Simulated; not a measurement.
## Eigenvalues along a path: CrIr$_{3}$

```xyz
4
Lattice="3.8193 0.0000 0.0000 0.0000 3.8193 0.0000 0.0000 0.0000 3.8193" Properties=species:S:1:pos:R:3 pbc="T T T"
Cr    0.0000    0.0000    0.0000
Ir    0.0000    1.9096    1.9096
Ir    1.9096    1.9096    0.0000
Ir    1.9096    0.0000    1.9096
```

The cell comes from a relaxation on PAW files under the same functional, begun from a database entry that needn't be the ground state.

All numbers are PBE results (non-relativistic) from the program, with a Γ-centred 10×10×10 k mesh, Fermi–Dirac smearing of 0.05 eV, spin-polarised from start moments Cr1 -3, Ir2 1, Ir3 1, Ir4 1 μB. Methods: LAPW: all electrons, basis error target 0.5 meV/atom.

This run: no relativity.

Other magnetic orders may lie lower.

Path points, in fractions of the reciprocal vectors: Γ (0.000, 0.000, 0.000), X (0.000, 0.500, 0.000), M (0.500, 0.500, 0.000), R (0.500, 0.500, 0.500). The distance column jumps between branches of the path. Levels in eV from the Fermi level, spin up; bands 62 to 85, counted from the lowest band of the run. The gap is zero, the pressure 29.8 GPa.

```
# k(1/Å) point b62 b63 b64 b65 b66 b67 b68 b69 b70 b71 b72 b73 b74 b75 b76 b77 b78 b79 b80 b81 b82 b83 b84 b85
0.000 Γ -7.52 -7.39 -6.46 -6.46 -6.46 -6.26 -6.26 -2.79 -2.79 -2.79 -0.55 -0.55 0.95 1.53 1.53 1.53 2.16 2.16 2.43 2.43 2.43 3.51 3.51 3.51
0.103 - -7.47 -7.35 -6.44 -6.42 -6.42 -6.24 -6.21 -2.82 -2.77 -2.77 -0.61 -0.54 0.89 1.25 1.25 1.53 2.11 2.13 2.23 2.23 2.43 3.32 3.94 3.94
0.206 - -7.34 -7.20 -6.38 -6.30 -6.30 -6.17 -6.08 -2.93 -2.73 -2.73 -0.77 -0.52 0.62 0.62 0.72 1.53 1.96 1.96 1.97 2.06 2.43 2.82 4.74 4.74
0.308 - -7.13 -6.97 -6.28 -6.11 -6.11 -6.06 -5.86 -3.10 -2.66 -2.66 -1.03 -0.48 -0.11 -0.11 0.44 1.53 1.67 1.67 1.70 1.97 2.16 2.43 5.63 5.63
0.411 - -6.87 -6.66 -6.16 -5.91 -5.84 -5.84 -5.57 -3.31 -2.61 -2.61 -1.35 -0.80 -0.80 -0.45 0.10 1.07 1.34 1.34 1.53 1.70 1.86 2.42 6.55 6.55
0.514 - -6.57 -6.34 -6.01 -5.71 -5.51 -5.51 -5.24 -3.54 -2.64 -2.64 -1.69 -1.36 -1.36 -0.55 -0.17 0.22 1.02 1.02 1.44 1.53 1.75 2.42 7.48 7.48
0.617 - -6.29 -6.07 -5.87 -5.45 -5.13 -5.13 -4.90 -3.75 -2.89 -2.89 -1.96 -1.64 -1.64 -0.88 -0.62 -0.20 0.74 0.74 1.24 1.53 1.66 2.42 8.39 8.39
0.720 - -6.07 -5.90 -5.75 -5.20 -4.74 -4.74 -4.62 -3.91 -3.29 -3.29 -2.06 -1.70 -1.70 -1.33 -1.20 -0.18 0.54 0.54 1.10 1.53 1.59 2.42 9.27 9.27
0.823 X -6.00 -5.83 -5.71 -5.10 -4.52 -4.52 -4.52 -3.97 -3.53 -3.53 -1.94 -1.76 -1.70 -1.70 -1.32 -0.17 0.47 0.47 1.06 1.53 1.57 2.42 10.03 10.03
0.925 - -5.96 -5.78 -5.68 -5.07 -4.60 -4.53 -4.42 -3.94 -3.60 -3.53 -2.16 -1.93 -1.69 -1.32 -1.30 -0.29 0.44 0.62 1.08 1.46 1.57 2.36 9.61 9.64
1.028 - -5.84 -5.64 -5.59 -4.99 -4.68 -4.57 -4.31 -3.88 -3.75 -3.53 -2.54 -1.95 -1.66 -1.31 -0.91 -0.55 0.34 0.94 1.12 1.27 1.60 2.18 8.71 8.74
1.131 - -5.66 -5.44 -5.42 -4.89 -4.73 -4.61 -4.18 -3.94 -3.80 -3.52 -2.84 -2.01 -1.60 -1.32 -0.85 -0.63 0.14 1.06 1.15 1.35 1.73 1.92 7.75 7.77
1.234 - -5.42 -5.25 -5.13 -4.87 -4.71 -4.65 -4.11 -4.07 -3.72 -3.52 -2.99 -2.11 -1.52 -1.42 -1.16 -0.52 -0.19 0.92 1.13 1.62 1.81 2.02 6.85 6.86
1.337 - -5.18 -5.03 -4.91 -4.79 -4.68 -4.64 -4.18 -4.00 -3.65 -3.52 -2.94 -2.20 -1.68 -1.44 -1.41 -0.59 -0.58 0.83 1.09 1.31 2.32 2.44 6.02 6.05
1.439 - -5.02 -4.95 -4.81 -4.71 -4.64 -4.46 -4.08 -3.96 -3.59 -3.52 -2.72 -2.29 -2.00 -1.73 -1.30 -0.94 -0.80 0.78 1.02 1.04 2.86 2.94 5.28 5.32
1.542 - -4.97 -4.97 -4.72 -4.66 -4.63 -4.15 -3.92 -3.91 -3.56 -3.54 -2.45 -2.36 -2.23 -2.05 -1.20 -1.20 -1.06 0.75 0.82 1.00 3.42 3.48 4.62 4.66
1.645 M -4.97 -4.97 -4.73 -4.68 -4.56 -3.92 -3.91 -3.91 -3.55 -3.55 -2.33 -2.30 -2.30 -2.27 -1.30 -1.20 -1.16 0.75 0.75 0.99 4.00 4.01 4.01 4.10
1.791 - -5.11 -4.81 -4.79 -4.67 -4.60 -4.22 -4.10 -3.91 -3.77 -3.34 -2.48 -2.29 -2.19 -2.00 -1.30 -1.06 -0.92 0.79 0.86 1.02 2.90 4.03 4.07 5.24
1.936 - -5.44 -5.10 -4.91 -4.56 -4.53 -4.44 -4.31 -4.27 -4.19 -2.87 -2.56 -2.13 -2.01 -1.56 -1.52 -0.59 -0.37 0.93 1.11 1.13 1.96 4.09 4.12 6.50
2.081 - -5.88 -5.46 -5.44 -5.03 -4.97 -4.83 -4.45 -4.15 -3.55 -2.65 -2.28 -1.87 -1.86 -1.62 -0.96 -0.06 0.08 1.14 1.26 1.38 1.46 4.17 4.19 7.80
2.227 - -6.35 -6.02 -5.78 -5.52 -5.40 -5.37 -4.89 -3.80 -2.63 -2.53 -2.18 -1.57 -1.52 -1.13 -0.38 0.24 0.46 1.37 1.40 1.46 1.77 4.23 4.25 8.46
2.372 - -6.80 -6.57 -6.07 -5.91 -5.83 -5.76 -5.44 -3.43 -2.63 -2.43 -1.37 -1.14 -0.75 -0.75 0.15 0.49 0.90 1.66 1.68 1.68 2.04 4.20 4.23 6.97
2.518 - -7.17 -7.01 -6.28 -6.19 -6.17 -6.03 -5.90 -3.10 -2.68 -2.63 -0.86 -0.61 -0.11 0.16 0.60 1.17 1.24 1.90 1.93 1.93 2.25 4.05 4.09 5.55
2.663 - -7.43 -7.30 -6.41 -6.39 -6.39 -6.20 -6.18 -2.87 -2.76 -2.75 -0.63 -0.57 0.81 1.05 1.07 1.46 1.96 2.08 2.11 2.17 2.38 3.74 3.78 4.26
2.808 Γ -7.52 -7.39 -6.46 -6.46 -6.46 -6.26 -6.26 -2.79 -2.79 -2.79 -0.55 -0.55 0.95 1.53 1.53 1.53 2.16 2.16 2.43 2.43 2.43 3.51 3.51 3.51
2.987 - -7.38 -7.25 -6.39 -6.35 -6.35 -6.15 -6.15 -2.91 -2.73 -2.73 -0.62 -0.62 0.75 0.86 0.86 1.42 1.75 2.04 2.04 2.27 2.27 4.08 4.08 4.10
3.165 - -7.03 -6.84 -6.16 -6.10 -6.10 -5.78 -5.78 -3.24 -2.60 -2.60 -0.81 -0.81 -0.41 -0.41 0.09 0.79 1.29 1.63 1.63 2.18 2.18 4.78 4.80 4.80
3.343 - -6.61 -6.28 -5.78 -5.78 -5.72 -5.15 -5.15 -3.58 -2.48 -2.48 -1.67 -1.67 -1.07 -1.07 -0.84 0.03 1.18 1.18 1.20 2.13 2.13 5.13 5.16 5.16
3.521 - -6.33 -5.81 -5.45 -5.45 -5.25 -4.41 -4.41 -3.35 -2.85 -2.85 -2.27 -2.27 -1.80 -1.33 -1.33 -0.38 0.96 0.96 1.13 2.08 2.08 5.04 5.04 5.06
3.699 - -6.23 -6.02 -5.37 -5.37 -4.52 -4.10 -4.10 -2.83 -2.83 -2.65 -2.42 -2.42 -2.29 -1.50 -1.50 -0.41 1.05 1.05 1.06 2.03 2.03 4.46 4.46 4.55
3.877 - -6.48 -6.18 -5.72 -5.72 -4.02 -4.02 -3.70 -3.31 -2.62 -2.62 -2.23 -2.23 -1.23 -1.23 -0.90 -0.08 1.01 1.33 1.33 1.99 1.99 3.56 3.56 3.70
4.055 - -6.79 -6.22 -6.09 -6.09 -3.90 -3.90 -3.72 -3.06 -2.77 -2.77 -2.08 -2.08 -0.24 -0.24 0.39 0.48 0.98 1.52 1.52 1.95 1.95 2.59 2.59 2.69
4.233 R -6.90 -6.24 -6.24 -6.24 -3.85 -3.85 -3.85 -2.82 -2.82 -2.82 -2.05 -2.05 0.82 0.82 0.82 0.97 0.97 0.97 1.20 1.93 1.93 1.93 2.22 2.22
4.379 - -6.83 -6.21 -6.17 -6.13 -3.89 -3.87 -3.77 -2.96 -2.84 -2.76 -2.10 -2.04 -0.03 -0.01 0.52 0.63 0.94 1.51 1.57 1.91 1.94 2.26 2.54 2.58
4.524 - -6.61 -6.13 -5.98 -5.82 -4.03 -3.93 -3.50 -3.28 -2.91 -2.58 -2.26 -2.02 -1.07 -0.85 -0.14 -0.04 0.87 1.65 1.80 1.84 1.88 2.26 3.55 3.60
4.669 - -6.28 -6.03 -5.68 -5.37 -4.35 -4.05 -3.56 -3.07 -3.04 -2.56 -2.29 -2.22 -2.13 -1.45 -0.77 -0.40 0.76 1.64 1.72 1.73 1.75 2.13 4.71 4.82
4.815 - -5.92 -5.87 -5.32 -4.87 -4.83 -4.21 -3.74 -3.36 -3.27 -3.04 -2.43 -2.42 -1.92 -1.71 -1.26 -0.39 0.64 1.46 1.54 1.59 1.62 1.96 5.94 6.10
4.960 - -5.84 -5.44 -5.30 -4.97 -4.42 -4.39 -4.38 -3.70 -3.58 -3.56 -2.66 -1.79 -1.77 -1.61 -1.45 -0.33 0.59 1.12 1.33 1.41 1.59 1.90 7.20 7.38
5.106 - -5.80 -5.67 -5.15 -5.10 -4.80 -4.53 -4.00 -3.96 -3.89 -3.57 -2.64 -1.83 -1.74 -1.43 -0.88 -0.59 0.66 0.80 1.19 1.28 1.58 2.05 8.45 8.59
5.251 - -5.92 -5.78 -5.60 -5.05 -4.63 -4.58 -4.33 -3.93 -3.65 -3.54 -2.30 -1.92 -1.71 -1.33 -1.11 -0.41 0.56 0.60 1.10 1.40 1.57 2.30 9.58 9.59
5.396 X -6.00 -5.83 -5.71 -5.10 -4.52 -4.52 -4.52 -3.97 -3.53 -3.53 -1.94 -1.76 -1.70 -1.70 -1.32 -0.17 0.47 0.47 1.06 1.53 1.57 2.42 10.03 10.03
6.560 R -6.90 -6.24 -6.24 -6.24 -3.85 -3.85 -3.85 -2.82 -2.82 -2.82 -2.05 -2.05 0.82 0.82 0.82 0.97 0.97 0.97 1.20 1.93 1.93 1.93 2.22 2.22
6.663 - -6.86 -6.20 -6.20 -6.20 -3.86 -3.86 -3.82 -2.86 -2.83 -2.83 -2.10 -2.03 0.27 0.27 0.61 0.86 0.90 1.43 1.43 1.97 1.97 2.18 2.24 2.41
6.765 - -6.75 -6.11 -6.11 -6.09 -3.89 -3.89 -3.72 -2.95 -2.84 -2.84 -2.23 -1.95 -0.34 -0.34 0.20 0.29 0.72 1.59 1.59 2.07 2.30 2.30 2.72 2.79
6.868 - -6.56 -5.95 -5.95 -5.91 -3.94 -3.94 -3.55 -3.10 -2.84 -2.84 -2.47 -1.84 -0.92 -0.92 -0.29 -0.23 0.44 1.47 1.47 1.90 2.79 2.79 3.15 3.19
6.971 - -6.31 -5.74 -5.74 -5.66 -4.01 -4.01 -3.33 -3.27 -2.84 -2.84 -2.80 -1.69 -1.47 -1.47 -0.87 -0.59 0.09 1.28 1.28 1.68 3.24 3.24 3.49 3.52
7.074 - -5.99 -5.49 -5.49 -5.37 -4.07 -4.07 -3.45 -3.22 -3.05 -2.88 -2.88 -1.92 -1.92 -1.51 -1.41 -0.87 -0.32 1.09 1.09 1.44 3.58 3.58 3.73 3.78
7.177 - -5.61 -5.24 -5.24 -5.04 -4.08 -4.08 -3.70 -3.63 -3.04 -3.04 -2.74 -2.20 -2.20 -1.88 -1.34 -1.06 -0.74 0.91 0.91 1.22 3.82 3.82 3.89 3.96
7.279 - -5.18 -5.04 -5.04 -4.72 -4.20 -4.01 -4.01 -3.82 -3.34 -3.34 -2.43 -2.29 -2.29 -2.21 -1.21 -1.16 -1.11 0.79 0.79 1.05 3.96 3.96 3.98 4.07
7.382 M -4.97 -4.97 -4.73 -4.68 -4.56 -3.92 -3.91 -3.91 -3.55 -3.55 -2.33 -2.30 -2.30 -2.27 -1.30 -1.20 -1.16 0.75 0.75 0.99 4.00 4.01 4.01 4.10
```

The run behind this (4 atoms in its input) needed 3.2 min (wall time) on 2 threads of AMD EPYC 7R32 (Zen 2), with a peak memory of 1.8 GiB. The command was `dft run input.yaml --threads 2 --pin off --max-ram 6144MiB --backend cpu --events-out ev --progress --plain --runs-dir out`. The host was shared, so the time is rough. The program was a development build.
